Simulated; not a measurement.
Input, command and steps of a relaxation.

```yaml
crystal:
  lattice:
    - [5.494952343, 0.0, 0.0]
    - [-2.7474761715, 4.7587683216, 0.0]
    - [0.0, 0.0, 4.4105470842]
  atoms:
    - { symbol: Be, position: [0.3333333333, 0.6666666667, 0.25] }
    - { symbol: Be, position: [0.6666666667, 0.3333333333, 0.75] }
    - { symbol: Mo, position: [0.833, 0.666, 0.25] }
    - { symbol: Mo, position: [0.167, 0.833, 0.75] }
    - { symbol: Mo, position: [0.334, 0.167, 0.25] }
    - { symbol: Mo, position: [0.167, 0.334, 0.75] }
    - { symbol: Mo, position: [0.833, 0.167, 0.25] }
    - { symbol: Mo, position: [0.666, 0.833, 0.75] }
basis:
  ecutwfc: 420
kpoints:
  mp_grid: { grid: [6, 6, 4] }
hamiltonian:
  xc: pbe
scf:
  occupations: { method: gaussian, width: 0.1 }
  lower_state_search: "off"
output:
  forces: true
  stress: true
  eigenvalues: true
relax:
  adjacent_minimum: "off"
  f_tol: 0.04
  max_steps: 70
  cell: { stress_tol: 0.4 }
```

```bash
dft run input.yaml --threads 1 --pin off --max-ram 2560MiB --backend cpu --events-out ev --progress --plain --runs-dir out
```

Level of theory: DFT PBE, scalar-relativistic, plane waves, PAW.

Of 6 frames 5 are shown, positions in Å and forces in eV/Å; the SCF threshold varies from step to step. Steps run on the plane waves of an earlier cell, with a Pulay correction in the pressure. The basis is chosen afresh for the last frame, the zero of the energies, and at times for earlier ones too; energy and pressure step there, also at an unchanged geometry.

```xyz
8
Lattice="5.4950 0.0000 0.0000 -2.7475 4.7588 0.0000 0.0000 0.0000 4.4105" Properties=species:S:1:pos:R:3:forces:R:3 pbc="T T T" step=1 free_energy_over_end_meV_per_atom=21.21 pressure_GPa=-1.92
Be    0.0000    3.1725    1.1026    0.0000    0.0000    0.0000
Be    2.7475    1.5863    3.3079    0.0000    0.0000    0.0000
Mo    2.7475    3.1693    1.1026    0.0000    0.6607    0.0000
Mo   -1.3710    3.9641    3.3079   -0.5722    0.3304    0.0000
Mo    1.3765    0.7947    1.1026   -0.5722   -0.3304    0.0000
Mo    0.0000    1.5894    3.3079    0.0000   -0.6607    0.0000
Mo    4.1185    0.7947    1.1026    0.5722   -0.3304    0.0000
Mo    1.3710    3.9641    3.3079    0.5722    0.3304    0.0000
8
Lattice="5.3502 0.0000 0.0000 -2.6751 4.6334 0.0000 0.0000 0.0000 4.5553" Properties=species:S:1:pos:R:3:forces:R:3 pbc="T T T" step=2 free_energy_over_end_meV_per_atom=10.34 pressure_GPa=4.68
Be    0.0000    3.0889    1.1388    0.0000    0.0000    0.0000
Be    2.6751    1.5445    3.4165    0.0000    0.0000    0.0000
Mo    2.6751    3.1407    1.1388    0.0000   -0.7334    0.0000
Mo   -1.3824    3.8870    3.4165    0.6352   -0.3667    0.0000
Mo    1.2927    0.7463    1.1388    0.6352    0.3667    0.0000
Mo    0.0000    1.4927    3.4165    0.0000    0.7334    0.0000
Mo    4.0575    0.7463    1.1388   -0.6352    0.3667    0.0000
Mo    1.3824    3.8870    3.4165   -0.6352   -0.3667    0.0000
8
Lattice="5.4302 0.0000 0.0000 -2.7151 4.7027 0.0000 0.0000 0.0000 4.5419" Properties=species:S:1:pos:R:3:forces:R:3 pbc="T T T" step=3 free_energy_over_end_meV_per_atom=1.61 pressure_GPa=-2.59
Be    0.0000    3.1351    1.1355    0.0000    0.0000    0.0000
Be    2.7151    1.5676    3.4064    0.0000    0.0000    0.0000
Mo    2.7151    3.1628    1.1355    0.0000    0.1568    0.0000
Mo   -1.3815    3.9327    3.4064   -0.1358    0.0784    0.0000
Mo    1.3336    0.7699    1.1355   -0.1358   -0.0784    0.0000
Mo    0.0000    1.5399    3.4064    0.0000   -0.1568    0.0000
Mo    4.0966    0.7699    1.1355    0.1358   -0.0784    0.0000
Mo    1.3815    3.9327    3.4064    0.1358    0.0784    0.0000
8
Lattice="5.4066 0.0000 0.0000 -2.7033 4.6822 0.0000 0.0000 0.0000 4.5204" Properties=species:S:1:pos:R:3:forces:R:3 pbc="T T T" step=4 free_energy_over_end_meV_per_atom=0.09 pressure_GPa=0.33
Be    0.0000    3.1215    1.1301    0.0000    0.0000    0.0000
Be    2.7033    1.5607    3.3903    0.0000    0.0000    0.0000
Mo    2.7033    3.1504    1.1301    0.0000    0.0526    0.0000
Mo   -1.3766    3.9163    3.3903   -0.0455    0.0263    0.0000
Mo    1.3267    0.7659    1.1301   -0.0455   -0.0263    0.0000
Mo    0.0000    1.5319    3.3903    0.0000   -0.0526    0.0000
Mo    4.0799    0.7659    1.1301    0.0455   -0.0263    0.0000
Mo    1.3766    3.9163    3.3903    0.0455    0.0263    0.0000
8
Lattice="5.4063 0.0000 0.0000 -2.7032 4.6820 0.0000 0.0000 0.0000 4.5302" Properties=species:S:1:pos:R:3:forces:R:3 pbc="T T T" step=6 free_energy_over_end_meV_per_atom=0.00 pressure_GPa=0.00
Be    0.0000    3.1213    1.1325    0.0000    0.0000    0.0000
Be    2.7032    1.5607    3.3976    0.0000    0.0000    0.0000
Mo    2.7032    3.1527    1.1325    0.0000   -0.0006    0.0000
Mo   -1.3788    3.9174    3.3976    0.0005   -0.0003    0.0000
Mo    1.3244    0.7646    1.1325    0.0005    0.0003    0.0000
Mo    0.0000    1.5293    3.3976    0.0000    0.0006    0.0000
Mo    4.0819    0.7646    1.1325   -0.0005    0.0003    0.0000
Mo    1.3788    3.9174    3.3976   -0.0005   -0.0003    0.0000
```

The start puts this composition into another compound's structure type, which needn't suit it. At the end the space group is P6_3/mmc (tolerance 0.05 Å).

The run took 24 s on 1 thread of Intel(R) Xeon(R) 6975P-C (Granite Rapids), with other jobs on the host, peak memory 0.48 GiB.

The k mesh is coarse.